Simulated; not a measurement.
Theory: DFT PBE, scalar-relativistic, plane waves, PAW. All cells share a 420 eV cutoff and Γ-centred k meshes spaced at most about 0.3 Å⁻¹ (about 0.25 or finer for metals, 2π included). No spin polarisation.

Temperature and zero-point effects are left out.

Compare these two cells of Sb3Se, each relaxed at this level.

A.

```cif
data_structure
_symmetry_space_group_name_H-M 'Cmmm'
_symmetry_Int_Tables_number 65
_cell_length_a 3.7536
_cell_length_b 5.7417
_cell_length_c 9.6883
_cell_angle_alpha 90.000
_cell_angle_beta 90.000
_cell_angle_gamma 90.000
_cell_volume 208.80
loop_
_atom_site_label
_atom_site_type_symbol
_atom_site_symmetry_multiplicity
_atom_site_Wyckoff_symbol
_atom_site_fract_x
_atom_site_fract_y
_atom_site_fract_z
_atom_site_occupancy
Sb1 Sb 4 l 0.50000 0.00000 0.77093 1
Sb2 Sb 2 d 0.00000 0.00000 0.50000 1
Se1 Se 2 a 0.00000 0.00000 0.00000 1
```

B.

```cif
data_structure
_symmetry_space_group_name_H-M 'R-3c:H'
_symmetry_Int_Tables_number 167
_cell_length_a 7.1547
_cell_length_b 7.1547
_cell_length_c 15.2832
_cell_angle_alpha 90.000
_cell_angle_beta 90.000
_cell_angle_gamma 120.000
_cell_volume 677.53
loop_
_atom_site_label
_atom_site_type_symbol
_atom_site_symmetry_multiplicity
_atom_site_Wyckoff_symbol
_atom_site_fract_x
_atom_site_fract_y
_atom_site_fract_z
_atom_site_occupancy
Sb1 Sb 18 e 0.92094 0.33333 0.08333 1
Se1 Se 6 b 0.33333 0.66667 0.16667 1
```

Question: Which form is favoured at zero pressure, and by what margin per atom?

Answer: B is lower, by 75 meV/atom. A has Sb and Se ordered on bcc sites, space group Cmmm (No. 65), 26.1 Å³/atom and no gap on its mesh; B has space group R-3c (No. 167), 28.2 Å³/atom and no gap. Counting Sb atoms around Se (those within 1.25 times the shortest such distance or 1.15 times the sum of covalent radii; a plus sign parts nearer from farther groups), A has Se 4+4 and B has Se 6. The lower one is the more open, so pressure narrows the difference. Even the lower one lies +0.15 eV/atom against the reference forms of the elements (uncorrected), so neither is stable at this level. In A, around Sb on a site of symmetry mm2 lie 2 Se at 2.91 Å, 2 Sb at 3.23 Å, 4 Sb at 3.43 Å, 2 Se at 3.63 Å and 4 Sb at 3.75–3.89 Å; around Sb on a site of symmetry mmm lie 4 Sb at 3.23 Å, 4 Sb at 3.43 Å and 6 Sb at 3.75–3.89 Å; Se is surrounded by 4 Sb at 2.91 Å, 4 Se at 3.43 Å, 4 Sb at 3.63 Å and 2 Se at 3.75 Å. In B, Sb is surrounded by 2 Se at 3.00 Å, 4 Sb at 3.15–3.28 Å and 4 Sb at 3.72 Å; Se is surrounded by 6 Sb at 3.00 Å. Both come from invented guesses. The lowest form computed isn't among them: it has space group Im-3m (No. 229), 28.6 Å³/atom and lies 145 meV/atom below the best shown.

Spin–orbit coupling, which can matter for Sb, is left out. In Cmmm an odd number of electrons in the primitive cell allows no gap without spin; a larger cell or a magnetic state could open one. Cells relaxed within their symmetry can be saddle points. Some candidate types were left out of the draw beforehand, so a known form may be missing.
